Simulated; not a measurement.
Equation of state of germanium, simple cubic

Method: DFT, r2SCAN, plane waves (500 eV) with PAW, scalar-relativistic. The PAW files were generated under PBE, with cores re-solved for the functional.

The cell is scaled uniformly from the relaxed one, with fractional coordinates and shape fixed. Energies are extrapolated to zero smearing, pressures are those at the given smearing. Magnetic state: spin not included.

```
V (Å³/atom)  E − E₀ (meV/atom)  P (GPa)
     16.969               85.3    13.40
     17.740               34.6     7.87
     18.511                7.8     3.47
     19.283                0.0    -0.03
     20.054                7.3    -2.82
     20.825               26.6    -5.05
     21.597               55.5    -6.81
```

Task: Fit a third-order Birch-Murnaghan equation.

Result: V₀ = 19.27 Å³/atom, B₀ = 78 GPa, B₀′ = 4.7.

Cost: 7 timed runs behind this (r2SCAN equation of state) took 2.9 to 6.6 s of wall time each (median 5 s), on one thread of Intel Xeon Platinum 8259CL (Skylake/Cascade Lake). The hosts were shared with other jobs. The program was a development build.
